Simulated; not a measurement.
AlBAs2 as one 8-atom ordering (R3m) on the zincblende lattice, relaxed with r2SCAN. B is surrounded by 4 As at 2.08–2.23 Å; B is surrounded by 4 As at 2.07–2.23 Å; Al is surrounded by 4 As at 2.35–2.46 Å; Al is surrounded by 4 As at 2.35–2.43 Å; As is surrounded by 4 B at 2.07–2.23 Å; As is surrounded by 3 B at 2.23 Å and 1 Al at 2.46 Å; As is surrounded by 4 Al at 2.35–2.43 Å; As is surrounded by 1 B at 2.08 Å and 3 Al at 2.35 Å.

Space group R3m:H (No. 160). a = 3.695 Å, b = 3.695 Å, c = 36.964 Å, α = 90.00°, β = 90.00°, γ = 120.00°
```csv
atom,site,symmetry,x,y,z
B,3a,3m,0.0000,0.0000,0.0039
B,3a,3m,0.6667,0.3333,0.0773
Al,3a,3m,0.3333,0.6667,0.1617
Al,3a,3m,0.0000,0.0000,0.2543
As,3a,3m,0.6667,0.3333,0.0214
As,3a,3m,0.3333,0.6667,0.0951
As,3a,3m,0.0000,0.0000,0.1886
As,3a,3m,0.6667,0.3333,0.2810
```

The questions ask for values computed with a PAW code on this geometry. The cell comes from a prototype generator: it can be a known phase or a hypothetical one. No magnetic order is allowed.

Task: What gap does r2SCAN give, and where are the band edges?

Result: The r2SCAN gap is indirect, 0.86 eV (Γ to T), below the direct gap of 0.87 eV at Γ. Least and direct gap differ so little that the kind isn't settled.

Task: What does PBE give for the gap (8×8×8 mesh)?

Result: With PBE the valence top lies at Γ and the conduction bottom at T, 0.61 eV higher; the smallest vertical gap, at Γ, is 0.62 eV. Least and direct gap differ so little that the kind isn't settled. The gap differs by -0.25 eV from r2SCAN's.

Task: How does the gap change from r2SCAN to PBE+SOC (8×8×8)?

Result: With PBE+SOC the valence top lies at Γ and the conduction bottom at T, 0.51 eV higher; the smallest vertical gap, at Γ, is 0.52 eV. Least and direct gap differ so little that the kind isn't settled. Spin-orbit coupling itself accounts for -0.10 eV. The gap differs by -0.35 eV from r2SCAN's.

Task: Estimate the gap with HSE06 on 4×4×4.

Result: HSE06 gives an indirect gap of 1.31 eV, from Γ to F; the least direct gap is 1.39 eV at Γ. The gap differs by +0.45 eV from r2SCAN's.

Task: How does the gap change from r2SCAN to PBE0 (4×4×4)?

Result: With PBE0 the valence top lies at Γ and the conduction bottom at F, 1.99 eV higher; the smallest vertical gap, at Γ, is 2.08 eV. The gap differs by +1.13 eV from r2SCAN's.

Only the levels marked +SOC include spin-orbit coupling.

Time and hardware: 7 timed runs behind this (inputs of 8 atoms) took 32 s to 9.1 min of wall time each (median 3 min), on 4 threads of Intel Xeon at 2.5 GHz (Skylake/Cascade Lake). Of these: PBE band structure, 32 s; r2SCAN single point, 43 s; r2SCAN relaxation, 3 min; PBE relaxation, 3.1 min; HSE06 single point, 8.6 min; PBE0 single point, 9.1 min. Launch command: `dft run input.yaml --threads 4 --pin off --max-ram 6451MiB --backend cpu --events-out ev --progress --plain --runs-dir out`. The times give a sense of scale, and aren't a controlled comparison. The hosts were shared, so the times are rough. The program was a development build.
